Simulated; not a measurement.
Input

```yaml
crystal:
  lattice:
    - [0.0, 2.7354874751, 2.7354874751]
    - [2.7354874751, 0.0, 2.7354874751]
    - [2.7354874751, 2.7354874751, 0.0]
  atoms:
    - { symbol: Si, position: [0.5, 0.5, 0.5] }
    - { symbol: Si, position: [0.75, 0.75, 0.75] }
hamiltonian:
  xc: pbe
  pseudopotentials:
    kind: paw
    paw:
      Si: "pseudopotentials/Si.paw"
basis:
  ecutwfc: 420
  fft_grid_basis: typed
kpoints:
  mp_grid: { grid: [10, 10, 10], shift: [0, 0, 0] }
magnetization:
  spin_polarized: false
scf:
  occupations: { method: gaussian, width: 0.1 }
  lower_state_search: "off"
output:
  stress: true
  write_density: true
  write_potential: true
  elf: true
  volumetric_format: npy
```

Terminal output

```
Engine: dft, x86_64-unknown-linux-gnu
Pseudopotentials: kind: paw
Pseudopotential: Si, paw, valence charge 4, recommended cutoff 420 eV (normal) 
Functional definition: PBE
  parameter kappa = 0.804
  parameter beta = 0.06672455060314922
  exchange = pbe_x(kappa = kappa, mu = beta*pi^2/3)
  correlation = pbe_c(beta = beta)
Crystal: 2 atoms, lattice volume = 40.939 Å³
Basis set: ecut = 420 eV, 821 PW (Γ)
Bands: 8, of which v1, the nominal top of the filled ones, is band 4 counted from 1 (3 counted from 0)
Symmetry: 48 space group operations
Space group: Fd-3m (ITA 227), of the structure as read, at distance tolerance 3.4e-5 Å
k-points: 47 of 1000
Non-local potential: Si, projectors of the file, l = 0: 2, l = 1: 2, l = 2: 2
PAW form: soft (Blöchl's): semilocal exchange-correlation on the pseudo side does not see the compensation charge
PAW one-centre angular grid: Si, 110 points (default); XC on 64 Gauss nodes
Initial density: superposition of atomic densities (neutral atoms: chi_scale 0, normalization atom), corrected by the library's trained network
Initial wavefunctions: pseudopotential atomic-orbital guess
Functional: x = pbe(κ = 0.804, μ = 0.2195149727645171), c = pbe(β = 0.06672455060314922)
SCF iter   1: F=—  HF=-1271.619269 eV  |F-HF|=—  |Δ(HF+E_count)|=         —  Δρ=1.32e-3  dr2=4.69e-4  ethr=1.77e-3  ⟨swp⟩=5.5  Hψ=3205  notcnv=0
SCF iter   2: F=—  HF=-1271.619612 eV  |F-HF|=—  |Δ(HF+E_count)|=   3.43e-4  Δρ=5.36e-4  dr2=6.86e-5  ethr=5.87e-6  ⟨swp⟩=2.1  Hψ=894  notcnv=0
SCF iter   3: F=—  HF=-1271.619660 eV  |F-HF|=—  |Δ(HF+E_count)|=   4.79e-5  Δρ=1.02e-4  dr2=2.67e-6  ethr=8.58e-7  ⟨swp⟩=2.0  Hψ=564  notcnv=0
iter 4 did not close the SCF: its close was put off for the readings that it lacked (scf_convergence_deferred on its scf_iter line)
SCF iter   4: F=-1271.619662 eV  HF=-1271.619662 eV  |F-HF|=2.04e-8  |Δ(HF+E_count)|=   1.87e-6  Δρ=1.09e-5  dr2=2.99e-8  ethr=3.33e-8  ⟨swp⟩=2.0  Hψ=564  notcnv=0
iter 5 did not close the SCF: its close was put off for the readings that it lacked (scf_convergence_deferred on its scf_iter line)
SCF iter   5: F=-1271.619662 eV  HF=-1271.619662 eV  |F-HF|=1.85e-10  |Δ(HF+E_count)|=   2.51e-8  Δρ=7.40e-7  dr2=1.04e-10  ethr=3.74e-10  ⟨swp⟩=2.3  Hψ=560  notcnv=0
SCF iter   6: F=-1271.619662 eV  HF=-1271.619662 eV  |F-HF|=2.27e-13  |Δ(HF+E_count)|=  2.06e-10  Δρ=1.00e-7  dr2=3.10e-12  ethr=1.30e-12  ⟨swp⟩=4.0  Hψ=1653  notcnv=0
SCF 1 converged in 6 iterations: F = -1271.619662 eV  dr2 = 3.10e-12
SCF converged after 6 iterations
Free energy (F): -1271.619662 eV
Harris-Foulkes:  -1271.619662 eV  (|F-HF|=2.27e-13)
Internal energy: -1271.619661 eV  (E = F + TS)
E sigma→0 (E₀):  -1271.619662 eV
Entropy (-TS):   -0.000000 eV (-0.000 meV/atom)
Fermi energy:    6.302204 eV
--- Per-component energies (eV) ---
  E_band       = 7.990055
  E_kinetic    = 80.124222
  E_local      = -56.177497  (includes V_loc(G=0)·N_el)
  E_nonlocal   = 51.743132
  E_hartree    = 15.183099
  E_xc         = -110.115263
  E_vxc        = -93.144207  (∫ρ·V_xc dr)
  E_paw        = -1025.527907  (= ΣΔE_a)
  E_vpaw       = -4.921797  (= ΣTr[D̂ρ^β])
  E_aug_tail   = 0.000013  (compensation charges beyond the density's cutoff)
  E_ewald      = -226.849460
  E_smearing   = -0.000000  (= −TS)
  E_closure    = 0.000000  (closes the sum)
  Σ components = -1271.619662   (vs F -1271.619662, Δ=0.00e0)
--- Stress (GPa, compression-positive) ---
       -0.035701      -0.000000       0.000000
       -0.000000      -0.035701      -0.000000
       -0.000000      -0.000000      -0.035701
  P = ⅓ Tr σ = -0.0357 GPa (-0.357 kbar)
--- Band table (eV; the first three rows and the last of 47) ---
  k-point 0: bands = ["-5.8114", "5.9988", "5.9988", "5.9988", "8.5504", "8.5504", "8.5504", "9.1098"]
  k-point 1: bands = ["-5.6830", "4.8552", "5.8049", "5.8049", "8.5129", "8.8361", "8.8361", "10.0851"]
  k-point 2: bands = ["-5.3040", "3.0159", "5.4309", "5.4309", "8.1419", "9.3379", "9.3379", "11.8610"]
  k-point 46: bands = ["-1.6093", "-1.6093", "2.3158", "2.3158", "9.4217", "9.4217", "11.8525", "11.8525"]
```

Launched by

```sh
dft run input.yaml --threads 1 --pin off --max-ram 3584MiB --backend cpu --events-out ev --progress --plain --runs-dir out
```

On 1 thread of Intel(R) Xeon(R) Platinum 8259CL CPU @ 2.50GHz (Skylake/Cascade Lake) (shared host) this took about 2 s of wall time and 2 s of CPU time.
